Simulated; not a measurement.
**HgSe (rocksalt structure)**

The computed numbers are results of PBEsol, scalar-relativistic (no spin polarisation) in a plane-wave PAW code at 420 eV, Γ-centred 10×10×10 mesh, 0.05 eV Gaussian smearing; PAW files: the program's generated set soft_2.

```yaml
crystal:
  lattice:
    - [0.00000, 2.83154, 2.83154]
    - [2.83154, 0.00000, 2.83154]
    - [2.83154, 2.83154, 0.00000]
  atoms:
    - { symbol: Hg, position: [0.50000, 0.50000, 0.50000] }
    - { symbol: Se, position: [0.00000, 0.00000, 0.00000] }
```

This is a trial structure; measured cells of the compound in the Crystallography Open Database are in space group F-43m.

The cell above was scaled in volume, its shape and atoms being fixed by the lattice's symmetry. Energies are counted from the cell above.

Cell and atoms are those of this level's equilibrium.

```tsv
V (Å³/atom)	ΔE (meV/atom)	P (GPa)
21.79	9.3	3.4
22.25	2.3	1.6
22.70	0.0	0.1
23.16	1.8	-1.3
23.61	7.3	-2.5
```

What do the points give for the equilibrium volume, the bulk modulus and its pressure derivative (third-order Birch–Murnaghan)?

V0 = 22.72 Å³/atom, B0 = 72 GPa, B0′ = 5.3.

B0·V0 = 72.3 GPa × 22.72 Å³ = 10.25 eV/atom sets the scale: near the minimum ΔE ≈ ½ B0 V0 x², with x = V/V0 − 1, and a pressure of 0.7 GPa squeezes the volume by about 1 %. At the ends of the curve: x = −4.1 % predicts 8.5 meV/atom and the run gives 9.3; x = +3.9 % predicts 7.9 meV/atom and the run gives 7.3. Compression costs more and expansion less than the parabola says, since the crystal stiffens as it shrinks; B0′ measures that.

These numbers lack spin–orbit coupling. The run is a metal.

Cost: 5 of the runs behind this (PBEsol single point; inputs of 2 atoms) needed 1.4 to 5 s of wall time each (median 1.4 s), on 4 threads (processor not recorded). The program was a development build.
